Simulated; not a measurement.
Computed with DFT PBE, scalar-relativistic, plane waves, PAW. All cells share a 420 eV cutoff and Γ-centred k meshes spaced at most about 0.3 Å⁻¹ (about 0.25 or finer for metals, 2π included). No spin polarisation.

Temperature and zero-point effects are left out.

Two relaxed structures of Ge5S:

A.

```
CELL_PARAMETERS angstrom
5.24685 0.00000 0.00000
-2.62342 4.54390 0.00000
0.00000 0.00000 5.18686
ATOMIC_POSITIONS crystal
Ge 0.33333 0.66667 0.00000
Ge 0.66667 0.33333 0.00000
Ge 0.50000 0.00000 0.50000
Ge 0.50000 0.50000 0.50000
Ge 0.00000 0.50000 0.50000
S 0.00000 0.00000 0.00000
```

B.

```
CELL_PARAMETERS angstrom
-2.88089 2.88089 3.89661
2.88089 -2.88089 3.89661
2.88089 2.88089 -3.89661
ATOMIC_POSITIONS crystal
Ge 0.50000 0.50000 0.50000
Ge 0.00000 0.00000 0.50000
Ge 0.50000 0.00000 0.00000
Ge 0.00000 0.50000 0.00000
Ge 0.00000 0.00000 0.00000
S 0.50000 0.50000 0.00000
```

Question: Which form is favoured at zero pressure, and by what margin per atom?

Answer: B is lower, by 155 meV/atom. A has space group P6/mmm (No. 191), 20.6 Å³/atom and no gap on its mesh; B has space group I4/mmm (No. 139), 21.6 Å³/atom and no gap. Counting Ge atoms around S (those within 1.25 times the shortest such distance or 1.15 times the sum of covalent radii, 1.27 where that leaves under three; a plus sign parts nearer from farther groups; the shortest distance is added where it exceeds 1.18 times the sum of covalent radii), A has S 6+12 from 3.0 Å and B has S 8 from 2.8 Å. A holds Ge–Ge nets (shortest 2.62 Å); in B the shortest Ge–Ge distance is 2.82 Å, near bonding range too. The lower one is the more open, so pressure narrows the difference. Even the lower one lies +0.29 eV/atom against the reference forms of the elements (uncorrected), so neither is stable at this level. In A, Ge on a site of symmetry -6m2 has 9 Ge at 3.00–3.03 Å and 3 S at 3.03 Å; Ge on a site of symmetry mmm is surrounded by 4 Ge at 2.62 Å and 4 Ge at 3.00 Å; S is surrounded by 6 Ge at 3.03 Å and 12 Ge at 3.69 Å. In B, around Ge on a site of symmetry 2/m lie 2 S at 2.82 Å and 6 Ge at 2.82–2.88 Å; Ge on a site of symmetry 4/mmm has 8 Ge at 2.82 Å; S has 8 Ge at 2.82 Å. Both come from invented guesses. The lowest form computed isn't among them: it has space group P-6m2 (No. 187), 20.7 Å³/atom and lies 44 meV/atom below the best shown.

Cells relaxed within their symmetry can be saddle points. Some types were kept out of the candidates beforehand, so the set may lack a known form.
